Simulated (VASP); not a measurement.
## Vibrations of TiO2 (Rutile) at several levels of theory

How much do the zone-centre frequencies of TiO2 (Rutile) depend on the functional? The starting structure is a measured crystal structure from the Crystallography Open Database.

Calculated with VASP 6.6.1; Kohn-Sham DFT with plane waves and PAW; LDA, PBEsol, PBE, PBEsol + D3(BJ), r2SCAN, LDA+U (Ti d 4 eV) and r2SCAN + rVV10.

## (1) Starting point

Symmetry: P4_2/mnm, No. 136, tetragonal system. Conventional cell: a = 4.592 Å, b = 4.592 Å, c = 2.957 Å, α = 90.00°, β = 90.00°, γ = 90.00°. Nearest to Ti lie 6 O at 1.95 to 1.98 Å. Nearest to O lie 3 Ti at 1.95 to 1.98 Å. Farther neighbours and most contacts between anions are not listed.

## (2) Modes with LDA

LDA, the lowest rung, knows the local density alone. The cell comes from a relaxation at this level, not shown (60.62 Å³).

Input file INCAR:

```
SYSTEM = TiO2
PREC = Accurate
ENCUT = 520
EDIFF = 1E-08
NELM = 100
ISMEAR = 0
SIGMA = 0.03
LREAL = .FALSE.
ALGO = Normal
GGA = CA
NBANDS = 30
LASPH = .TRUE.
LORBIT = 11
LWAVE = .FALSE.
LCHARG = .FALSE.
KPAR = 8
IBRION = 6
NFREE = 2
POTIM = 0.015
NSW = 1
ISIF = 2
```

Input file POSCAR:

```
TiO2
1.0
    4.5544410104      0.0000000000      0.0000000000
    0.0000000000      4.5544410104      0.0000000000
    0.0000000000      0.0000000000      2.9226295426
Ti O
2 4
Direct
    0.5000000000      0.5000000000      0.5000000000
    0.0000000000      0.0000000000      0.0000000000
    0.8038675460      0.1961324540      0.5000000000
    0.6961324540      0.6961324540      0.0000000000
    0.1961324540      0.8038675460      0.5000000000
    0.3038675460      0.3038675460      0.0000000000
```

Input file KPOINTS:

```
Automatic mesh
0
Gamma
6 6 8
0 0 0
```

The projector-augmented-wave data sets are Ti_sv and O (LDA family, release 64).

On the command line:

```console
mpirun -np 8 vasp_std
```

The program printed:

```text
[banner, memory and clock lines left out]
running    8 mpi-ranks, on    1 nodes
 distrk:  each k-point on    1 cores,    8 groups
 distr:  one band on    1 cores,    1 groups

 POSCAR found type information on POSCAR TiO
 POSCAR found :  2 types and       6 ions
|                                                                             |
|           W    W    AA    RRRRR   N    N  II  N    N   GGGG   !!!           |
|           W    W   A  A   R    R  NN   N  II  NN   N  G    G  !!!           |
|           W    W  A    A  R    R  N N  N  II  N N  N  G       !!!           |
|           W WW W  AAAAAA  RRRRR   N  N N  II  N  N N  G  GGG   !            |
|           WW  WW  A    A  R   R   N   NN  II  N   NN  G    G                |
|           W    W  A    A  R    R  N    N  II  N    N   GGGG   !!!           |
|                                                                             |
|     For optimal performance we recommend to set                             |
|       NCORE = 2 up to number-of-cores-per-socket                            |
|     NCORE specifies how many cores store one orbital (NPAR=cpu/NCORE).      |
|     This setting can greatly improve the performance of VASP for DFT.       |
|     The default, NCORE=1 might be grossly inefficient on modern             |
|     multi-core architectures or massively parallel machines. Do your        |
|     Unfortunately you need to use the default for GW and RPA                |
|     calculations (for HF NCORE is supported but not extensively tested      |
|     yet).                                                                   |
|                                                                             |

 LDA part: xc-table for (Slater(with rela. corr.)+CA(PZ))
 , standard interpolation
 POSCAR, INCAR and KPOINTS ok, starting setup
 FFT: planning ... GRIDC
 FFT: planning ... GRID_SOFT
 FFT: planning ... GRID
 WAVECAR not read
 entering main loop
       N       E                     dE             d eps       ncg     rms          rms(c)
DAV:   1     0.655295730349E+03    0.65530E+03   -0.24665E+04  3000   0.189E+03
DAV:   2     0.311509435709E+02   -0.62414E+03   -0.59344E+03  3214   0.554E+02
DAV:   3    -0.708140212132E+02   -0.10196E+03   -0.99252E+02  4558   0.202E+02
DAV:   4    -0.753991226622E+02   -0.45851E+01   -0.45795E+01  4074   0.429E+01
DAV:   5    -0.755725360616E+02   -0.17341E+00   -0.17339E+00  4028   0.692E+00    0.319E+01
DAV:   6    -0.594356415197E+02    0.16137E+02   -0.98774E+01  3636   0.975E+01    0.118E+01
DAV:   7    -0.590464515383E+02    0.38919E+00   -0.14934E+01  3576   0.328E+01    0.852E+00
DAV:   8    -0.589377328665E+02    0.10872E+00   -0.33950E+00  3522   0.187E+01    0.394E+00
DAV:   9    -0.587740752590E+02    0.16366E+00   -0.10217E+00  3528   0.974E+00    0.104E+00
DAV:  10    -0.587824942974E+02   -0.84190E-02   -0.91506E-02  3764   0.243E+00    0.458E-01
DAV:  11    -0.587789867982E+02    0.35075E-02   -0.13915E-02  3710   0.828E-01    0.708E-02
DAV:  12    -0.587791633194E+02   -0.17652E-03   -0.14402E-03  3184   0.430E-01    0.154E-01
DAV:  13    -0.587789490983E+02    0.21422E-03   -0.69834E-04  3662   0.280E-01    0.281E-02
DAV:  14    -0.587789474669E+02    0.16315E-05   -0.47181E-05  3774   0.578E-02    0.965E-03
DAV:  15    -0.587789481382E+02   -0.67132E-06   -0.39252E-06  3530   0.161E-02    0.272E-03
DAV:  16    -0.587789480720E+02    0.66208E-07   -0.36455E-07  4086   0.518E-03    0.181E-03
DAV:  17    -0.587789480689E+02    0.31105E-08   -0.92025E-08  3298   0.251E-03
   1 F= -.58778948E+02 E0= -.58778948E+02  d E =-.144968E-17
[... from here on, the cycles between the ionic steps are left out ...]
   2 F= -.58777012E+02 E0= -.58777012E+02  d E =-.173567E-16
   3 F= -.58777012E+02 E0= -.58777012E+02  d E =-.174771E-16
   4 F= -.58778733E+02 E0= -.58778733E+02  d E =-.495133E-17
   5 F= -.58778733E+02 E0= -.58778733E+02  d E =-.491800E-17
   6 F= -.58777581E+02 E0= -.58777581E+02  d E =-.333761E-17
   7 F= -.58777571E+02 E0= -.58777571E+02  d E =-.273926E-16
   8 F= -.58777962E+02 E0= -.58777962E+02  d E =-.670276E-17
 Finite differences progress:
  Degree of freedom:   4/  4
  Displacement:        1/  2
  Total:               7/  8
 bond charge predicted
       N       E                     dE             d eps       ncg     rms          rms(c)
DAV:   1    -0.587749006969E+02    0.30611E-02   -0.39969E+00  5340   0.111E+01    0.265E-01
DAV:   2    -0.587785882827E+02   -0.36876E-02   -0.52588E-02  5802   0.152E+00    0.192E-01
DAV:   3    -0.587780167184E+02    0.57156E-03   -0.34449E-03  7088   0.382E-01    0.792E-02
DAV:   4    -0.587779705418E+02    0.46177E-04   -0.67296E-04  5922   0.214E-01    0.338E-02
DAV:   5    -0.587779660088E+02    0.45330E-05   -0.75615E-05  5854   0.819E-02    0.220E-02
DAV:   6    -0.587779630713E+02    0.29376E-05   -0.59571E-06  6944   0.219E-02    0.101E-02
DAV:   7    -0.587779620033E+02    0.10680E-05   -0.32596E-06  6768   0.144E-02    0.141E-03
DAV:   8    -0.587779620417E+02   -0.38403E-07   -0.67843E-07  5940   0.639E-03    0.933E-04
DAV:   9    -0.587779620399E+02    0.17581E-08   -0.30928E-08  4528   0.184E-03
   9 F= -.58777962E+02 E0= -.58777962E+02  d E =-.664517E-17
 Finite differences progress:
  Degree of freedom:   4/  4
  Displacement:        2/  2
  Total:               8/  8
```

Elapsed: 56 s, on 8 MPI ranks of Intel Xeon 6975P-C (Granite Rapids), shared host; peak memory 2.9 GiB.

The logs omit lines about the potential files and the build; timing stands in the text.

OUTCAR, selected parts (step 2):

```text
ion  position               nearest neighbor table
   1  0.500  0.500  0.500-   4 1.93   6 1.93   4 1.93   6 1.93   5 1.96   3 1.96
   2  0.000  0.000  0.000-   3 1.93   5 1.93   3 1.93   5 1.93   4 1.96   6 1.96
   3  0.804  0.196  0.500-   2 1.93   2 1.93   1 1.96
   4  0.696  0.696  0.000-   1 1.93   1 1.93   2 1.96
   5  0.196  0.804  0.500-   2 1.93   2 1.93   1 1.96
   6  0.304  0.304  0.000-   1 1.93   1 1.93   2 1.96

  LATTYP: Found a simple tetragonal cell.
 ALAT       =     4.5544410104
 C/A-ratio  =     0.6417098247

 Subroutine GETGRP returns: Found 16 space group operations
 (whereof  8 operations were pure point group operations)

The static configuration has the point symmetry D_2h.
 The point group associated with its full space group is D_4h.

 Found     50 irreducible k-points:

   k-points           NKPTS =     50   k-points in BZ     NKDIM =     50   number of bands    NBANDS=     30

   dimension x,y,z NGX =    36 NGY =   36 NGZ =   24
   dimension x,y,z NGXF=    72 NGYF=   72 NGZF=   48

   ENCUT  =  520.0 eV  38.22 Ry    6.18 a.u.   8.47  8.47  5.43*2*pi/ulx,y,z

   NELECT =      48.0000    total number of electrons

 k-points in reciprocal lattice and weights: Automatic mesh
   0.00000000  0.00000000  0.00000000       0.003
   0.16666667  0.00000000  0.00000000       0.014
   0.33333333  0.00000000  0.00000000       0.014
   0.50000000  0.00000000  0.00000000       0.007
   0.16666667  0.16666667  0.00000000       0.014
   0.33333333  0.16666667  0.00000000       0.028
   0.50000000  0.16666667  0.00000000       0.014
   0.33333333  0.33333333  0.00000000       0.014
   0.50000000  0.33333333  0.00000000       0.014
[...]
0.50000000  0.33333333  0.50000000       0.014
   0.50000000  0.50000000  0.50000000       0.003

 average (electrostatic) potential at core
       1 -75.9285       2 -75.9276       3 -70.2009       4 -70.2001       5 -70.1999
       6 -70.2001

 E-fermi :   5.0373

 k-point     1 :       0.0000    0.0000    0.0000
  band No.  band energies     occupation
    ...
     20       2.8574      2.00000
     21       4.1742      2.00000
     22       4.3977      2.00000
     23       4.3978      2.00000
     24       4.8735      2.00000
     25       6.6875      0.00000
     26       6.9676      0.00000
     27       7.2714      0.00000
     28       7.3860      0.00000
     29       7.3860      0.00000
    ...

 k-point     2 :       0.1667    0.0000    0.0000
  band No.  band energies     occupation
    ...
     20       2.8657      2.00000
     21       3.8790      2.00000
     22       3.9842      2.00000
     23       4.1652      2.00000
     24       4.7685      2.00000
     25       6.8504      0.00000
     26       7.1734      0.00000
     27       7.4885      0.00000
     28       7.5072      0.00000
     29       7.5560      0.00000
    ...

 k-point     3 :       0.3333    0.0000    0.0000
  band No.  band energies     occupation
    ...
     20       2.7696      2.00000
     21       2.9448      2.00000
     22       3.5724      2.00000
     23       3.9365      2.00000
     24       4.4509      2.00000
     25       7.1634      0.00000
     26       7.4126      0.00000
     27       7.7759      0.00000
     28       7.8576      0.00000
     29       7.9679      0.00000
    ...

  Total        0.0053438      0.0053438      0.0044312     -0.0023940      0.0927179     -0.0927179
  in kB        0.1412264      0.1412264      0.1171086     -0.0632697      2.4503614     -2.4503624
  external PRESSURE =       0.1331871 kB  Pullay stress =       0.0000000 kB

  energy-cutoff  :      520.00
  volume of cell :       60.62
      direct lattice vectors                 reciprocal lattice vectors
     4.554441010  0.000000000  0.000000000     0.219565913  0.000000000  0.000000000
     0.000000000  4.554441010  0.000000000     0.000000000  0.219565913  0.000000000
     0.000000000  0.000000000  2.922629543     0.000000000  0.000000000  0.342157631

 POSITION                                       TOTAL-FORCE (eV/Angst)
 -----------------------------------------------------------------------------------
      2.27722      2.27722      1.46131        -0.001028      0.001028      0.003298
      0.00000      0.00000      0.00000         0.003383     -0.003383     -0.014601
      3.66117      0.89327      1.44631        -0.002785      0.002785      0.131684
      3.17049      3.17049      0.00000        -0.000541     -0.000767     -0.031100
      0.89327      3.66117      1.46131         0.000203     -0.000203     -0.058180
      1.38395      1.38395      0.00000         0.000767      0.000541     -0.031100
 -----------------------------------------------------------------------------------
    total drift:                                0.000029     -0.000036     -0.000355

  FREE ENERGIE OF THE ION-ELECTRON SYSTEM (eV)
  ---------------------------------------------------
  free  energy   TOTEN  =       -58.7779620399 eV

  energy  without entropy=      -58.7779620399  energy(sigma->0) =      -58.77796204

 Eigenvectors and eigenvalues of the dynamical matrix
 ----------------------------------------------------

   1 f  =   24.478084 THz   153.800339 2PiTHz  816.500998 cm-1   101.233176 meV
             X         Y         Z           dx          dy          dz
      2.277221  2.277221  1.461315     0.000000   -0.000000   -0.000000
      0.000000  0.000000  0.000000    -0.000000    0.000000    0.000000
      3.661167  0.893274  1.461315     0.353553   -0.353553   -0.000000
      3.170494  3.170494  0.000000     0.353553    0.353553    0.000000
      0.893274  3.661167  1.461315    -0.353553    0.353553   -0.000000
      1.383947  1.383947  0.000000    -0.353553   -0.353553    0.000000

   2 f  =   18.335575 THz   115.205816 2PiTHz  611.608951 cm-1    75.829811 meV
             X         Y         Z           dx          dy          dz
      2.277221  2.277221  1.461315     0.000000   -0.000000    0.000000
      0.000000  0.000000  0.000000    -0.000000    0.000000   -0.000000
      3.661167  0.893274  1.461315     0.353553   -0.353553    0.000000
      3.170494  3.170494  0.000000    -0.353553   -0.353553   -0.000000
      0.893274  3.661167  1.461315    -0.353553    0.353553   -0.000000
      1.383947  1.383947  0.000000     0.353553    0.353553    0.000000

   3 f  =   14.654109 THz    92.074483 2PiTHz  488.808465 cm-1    60.604498 meV
             X         Y         Z           dx          dy          dz
      2.277221  2.277221  1.461315    -0.455539   -0.336338    0.000000
      0.000000  0.000000  0.000000     0.344874    0.156671   -0.000000
      3.661167  0.893274  1.461315    -0.253951   -0.108202   -0.000000
      3.170494  3.170494  0.000000     0.349659    0.263587   -0.000000
      0.893274  3.661167  1.461315    -0.253951   -0.108202    0.000000
      1.383947  1.383947  0.000000     0.349659    0.263587   -0.000000

   4 f  =   14.654109 THz    92.074483 2PiTHz  488.808465 cm-1    60.604498 meV
             X         Y         Z           dx          dy          dz
      2.277221  2.277221  1.461315    -0.156671    0.344874   -0.000000
      0.000000  0.000000  0.000000     0.336338   -0.455539    0.000000
      3.661167  0.893274  1.461315    -0.263587    0.349659    0.000000
      3.170494  3.170494  0.000000     0.108202   -0.253951   -0.000000
      0.893274  3.661167  1.461315    -0.263587    0.349659   -0.000000
      1.383947  1.383947  0.000000     0.108202   -0.253951    0.000000

   5 f  =   13.910293 THz    87.400946 2PiTHz  463.997414 cm-1    57.528322 meV
             X         Y         Z           dx          dy          dz
      2.277221  2.277221  1.461315    -0.000000    0.000000    0.000000
      0.000000  0.000000  0.000000     0.000000   -0.000000   -0.000000
      3.661167  0.893274  1.461315     0.000000    0.000000    0.010313
      3.170494  3.170494  0.000000     0.000000   -0.000000    0.707032
      0.893274  3.661167  1.461315    -0.000000   -0.000000   -0.010313
      1.383947  1.383947  0.000000    -0.000000    0.000000   -0.707032

   6 f  =   13.910293 THz    87.400946 2PiTHz  463.997414 cm-1    57.528322 meV
             X         Y         Z           dx          dy          dz
      2.277221  2.277221  1.461315    -0.000000    0.000000    0.000000
      0.000000  0.000000  0.000000     0.000000   -0.000000    0.000000
      3.661167  0.893274  1.461315     0.000000    0.000000   -0.707032
      3.170494  3.170494  0.000000    -0.000000   -0.000000    0.010313
      0.893274  3.661167  1.461315     0.000000    0.000000    0.707032
      1.383947  1.383947  0.000000    -0.000000   -0.000000   -0.010313

   7 f  =   12.533399 THz    78.749669 2PiTHz  418.069194 cm-1    51.833951 meV
             X         Y         Z           dx          dy          dz
      2.277221  2.277221  1.461315    -0.000000   -0.000000    0.000000
      0.000000  0.000000  0.000000    -0.000000    0.000000    0.000000
      3.661167  0.893274  1.461315    -0.353553   -0.353553    0.000000
      3.170494  3.170494  0.000000    -0.353553    0.353553   -0.000000
      0.893274  3.661167  1.461315     0.353553    0.353553    0.000000
      1.383947  1.383947  0.000000     0.353553   -0.353553   -0.000000

   8 f  =   11.834671 THz    74.359433 2PiTHz  394.762143 cm-1    48.944246 meV
             X         Y         Z           dx          dy          dz
      2.277221  2.277221  1.461315     0.000000    0.000000    0.082028
      0.000000  0.000000  0.000000    -0.000000   -0.000000   -0.082028
      3.661167  0.893274  1.461315     0.000000    0.000000    0.496624
      3.170494  3.170494  0.000000     0.000000   -0.000000   -0.496624
      0.893274  3.661167  1.461315    -0.000000   -0.000000    0.496624
      1.383947  1.383947  0.000000    -0.000000    0.000000   -0.496624

   9 f  =   11.507508 THz    72.303804 2PiTHz  383.849142 cm-1    47.591207 meV
             X         Y         Z           dx          dy          dz
      2.277221  2.277221  1.461315     0.176810   -0.447648    0.000000
      0.000000  0.000000  0.000000    -0.237384    0.474845    0.000000
      3.661167  0.893274  1.461315    -0.116142    0.305301    0.000000
      3.170494  3.170494  0.000000     0.168586   -0.328848   -0.000000
      0.893274  3.661167  1.461315    -0.116142    0.305301   -0.000000
      1.383947  1.383947  0.000000     0.168586   -0.328848   -0.000000

  10 f  =   11.507508 THz    72.303804 2PiTHz  383.849142 cm-1    47.591207 meV
             X         Y         Z           dx          dy          dz
      2.277221  2.277221  1.461315    -0.474845   -0.237384   -0.000000
      0.000000  0.000000  0.000000     0.447648    0.176810   -0.000000
      3.661167  0.893274  1.461315     0.328848    0.168586    0.000000
      3.170494  3.170494  0.000000    -0.305301   -0.116142   -0.000000
      0.893274  3.661167  1.461315     0.328848    0.168586   -0.000000
      1.383947  1.383947  0.000000    -0.305301   -0.116142   -0.000000

  11 f  =    4.456726 THz    28.002438 2PiTHz  148.660393 cm-1    18.431531 meV
             X         Y         Z           dx          dy          dz
      2.277221  2.277221  1.461315    -0.385047    0.437692   -0.000000
      0.000000  0.000000  0.000000    -0.141775    0.251819   -0.000000
      3.661167  0.893274  1.461315     0.180294   -0.261773    0.000000
      3.170494  3.170494  0.000000     0.275023   -0.334151    0.000000
      0.893274  3.661167  1.461315     0.180294   -0.261773    0.000000
      1.383947  1.383947  0.000000     0.275023   -0.334151    0.000000

  12 f  =    4.456726 THz    28.002438 2PiTHz  148.660393 cm-1    18.431531 meV
             X         Y         Z           dx          dy          dz
      2.277221  2.277221  1.461315     0.251819    0.141775    0.000000
      0.000000  0.000000  0.000000     0.437692    0.385047    0.000000
      3.661167  0.893274  1.461315    -0.334151   -0.275023   -0.000000
      3.170494  3.170494  0.000000    -0.261773   -0.180294   -0.000000
      0.893274  3.661167  1.461315    -0.334151   -0.275023   -0.000000
      1.383947  1.383947  0.000000    -0.261773   -0.180294   -0.000000

  13 f  =    4.404717 THz    27.675652 2PiTHz  146.925537 cm-1    18.216437 meV
             X         Y         Z           dx          dy          dz
      2.277221  2.277221  1.461315     0.000000    0.000000   -0.449436
      0.000000  0.000000  0.000000     0.000000    0.000000   -0.449436
      3.661167  0.893274  1.461315    -0.000000   -0.000000    0.386010
      3.170494  3.170494  0.000000    -0.000000   -0.000000    0.386010
      0.893274  3.661167  1.461315    -0.000000   -0.000000    0.386010
      1.383947  1.383947  0.000000    -0.000000   -0.000000    0.386010
    [... 42 further lines ...]
      3.170494  3.170494  0.000000    -0.000000    0.000000   -0.317799
      0.893274  3.661167  1.461315    -0.000000    0.000000   -0.317799
      1.383947  1.383947  0.000000    -0.000000    0.000000   -0.317799

 ELASTIC MODULI CONTR FROM IONIC RELAXATION (kBar)
 Direction    XX          YY          ZZ          XY          YZ          ZX
 --------------------------------------------------------------------------------
 XX        -384.7158    225.5496   -129.1032      0.0000      0.0000     -0.0000
 YY         225.5496   -384.7158   -129.1032     -0.0000      0.0000     -0.0000
 ZZ        -129.1032   -129.1032   -209.4370      0.0000      0.0000     -0.0000
 XY           0.0000      0.0000      0.0000    -15.6490     -0.0000      0.0000
 YZ           0.0000      0.0000      0.0000     -0.0000   -319.0929      0.0000
 ZX          -0.0000     -0.0000     -0.0000      0.0000      0.0000   -319.0920
 --------------------------------------------------------------------------------

 total charge
# of ion       s       p       d       tot
------------------------------------------
    1        2.234   6.329   1.779  10.341
    2        2.234   6.329   1.779  10.341
    3        1.563   3.493   0.000   5.056
    4        1.563   3.493   0.000   5.056
    5        1.563   3.493   0.000   5.056
    6        1.563   3.493   0.000   5.056
--------------------------------------------------
tot         10.719  26.629   3.558  40.906

[... 3 further parts left out ...]
```

The last energy, forces, stress and levels in OUTCAR belong to the last displaced cell, not to the cell of POSCAR.

LDA: the zone-centre modes are at the top B2g 816.5, A1g 611.6, Eu (3) 488.8, Eg 464.0 cm⁻¹, at the bottom Eu (1) 148.7, A2u 146.9, B1g 136.3, B1u (1) 108.0 cm⁻¹, with 3 more of the listed ones between.

(Part 1 of 3 ends here.)

[Lines on the potential files, build, host, timing and source positions are cut from VASP's logs without a mark.]

[Logs are printed without paths, hosts, clocks, repeated set-up lines and the standing remarks that a program may print on its own settings, such as how far it seeks lower states.]

[Hosts, paths, dates, database ids (printed as entryN), source tags and the programs' standing remarks are cut or masked in the printed files.]
